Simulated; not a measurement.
# LaBi: the cell at several levels of theory

The task here is to estimate one member of a computed series from the others.

Program: an electronic-structure code. PAW datasets, plane waves, zero pressure. No spin polarisation and no zero-point or thermal motion; the cell was built from a prototype and may be hypothetical.

## The structure to begin with

This is the cell as the run starts from it, not yet at rest; its lengths are not the crystal's.

It is cubic, Pm-3m (No. 221); a = 4.524 Å in the conventional setting, 46.30 Å³ an atom. Around La lie 8 Bi at 3.92 Å; around Bi lie 8 La at 3.92 Å.

Coordinates:

```cif
data_structure
_symmetry_space_group_name_H-M 'P 1'
_symmetry_Int_Tables_number 1
_cell_length_a 4.5240
_cell_length_b 4.5240
_cell_length_c 4.5240
_cell_angle_alpha 90.000
_cell_angle_beta 90.000
_cell_angle_gamma 90.000
_cell_volume 92.59
loop_
_atom_site_label
_atom_site_type_symbol
_atom_site_fract_x
_atom_site_fract_y
_atom_site_fract_z
_atom_site_occupancy
La1 La 0.00000 0.00000 0.00000 1
Bi1 Bi 0.50000 0.50000 0.50000 1
```

Set-up of the first run:

File input.yaml:

```yaml
crystal:
  lattice:
    - [4.5240428085, 0.0, 0.0]
    - [0.0, 4.5240428085, 0.0]
    - [0.0, 0.0, 4.5240428085]
  atoms:
    - { symbol: La, position: [0.0, 0.0, 0.0] }
    - { symbol: Bi, position: [0.5, 0.5, 0.5] }
kpoints:
  mp_grid: { grid: [6, 6, 6] }
hamiltonian:
  xc: pbe
scf:
  occupations: { method: fermi_dirac, width: 0.02 }
relax:
  f_tol: 0.005
  cell: {}
```

Started as:

```
dft run input.yaml --threads 2 --pin off --max-ram 2211MiB --backend cpu --events-out ev --progress --plain --runs-dir out
```

Among the steps run: Relaxing with PBE; r2SCAN: cell and atoms; Relaxing with PBEsol; LDA: cell and atoms; Relaxation with HSE06.

One table of the session follows, with a row left open; its other results are not shown here.

```
 level  a (Å)  volume (Å³/atom)
   PBE  4.052            33.270
r2SCAN  4.049            33.181
PBEsol  3.981            31.556
   LDA      ?                 ?
 HSE06  4.024            32.588
```

Q: Estimate the row for LDA from the others.

**Answer.** a (Å): 3.946; volume (Å³/atom): 30.715. In the column «a (Å)» it is the lowest.

In words: The first relaxation changed the volume by -28.1 % from the start. LDA gives the smallest cell and PBE the largest; they differ by 8.3 % in volume, a mean of 2.7 % in length. The meshes differ: PBE 6×6×6, r2SCAN 6×6×6, PBEsol 6×6×6, LDA 6×6×6, HSE06 4×4×4.

Limits of these values: Warnings in the runs' records: filled band counts differ across k points.

Wall times with 2 atoms in the input: LDA relaxation, 10 s; PBEsol relaxation, 11 s; PBE relaxation, 14 s; r2SCAN relaxation, 17 s; HSE06 relaxation, 3 min. They ran on 2 threads of AMD EPYC (Zen 3). This isn't a like-for-like benchmark. The hosts were shared with other jobs. The program was a development build.
